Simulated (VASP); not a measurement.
# Ni: density of states at the Fermi level

Ni, Fm-3m (no. 225), 1 atom in the cell. PBE, density of states on a second, denser mesh; PAW potentials Ni (PBE set).

## Input

INCAR:
```
PREC = Accurate ; ENCUT = 700
EDIFF = 1E-6 ; ISMEAR = -5
SIGMA = 0.05 ; LASPH = T
LREAL = F ; ALGO = Normal
NELM = 120 ; LWAVE = F
LCHARG = F ; NBANDS = 17
KPAR = 2 ; GGA = PE
ISPIN = 2 ; MAGMOM = 1
LMAXMIX = 4 ; NEDOS = 3001
KSPACING_OPT = 0.065
```

KPOINTS:
```
Automatic mesh
0
Gamma
  10 10 10
  0 0 0
```

POSCAR:
```
Ni
1.0
    0.0000000000      1.7375729330      1.7375729330
    1.7375729330      0.0000000000      1.7375729330
    1.7375729330      1.7375729330      0.0000000000
Ni
1
Direct
    0.0000000000      0.0000000000      0.0000000000
```

Commands:
```
cat potpaw_PBE.64/Ni/POTCAR > POTCAR
mpirun -np 2 vasp_std > vasp.out
```

## Result

- States at the Fermi level (1/eV/atom): 1.691
- Electronic specific heat, bare bands (mJ/mol-atom K²): 3.99
- Fermi level on the dense mesh (eV): 9.912
- k points of the second mesh: 2925

VASP 6.6.1 took 304 s on 2 cores (Intel Xeon Platinum 8259CL @ 2.50GHz (Skylake/Cascade Lake)), a shared host.
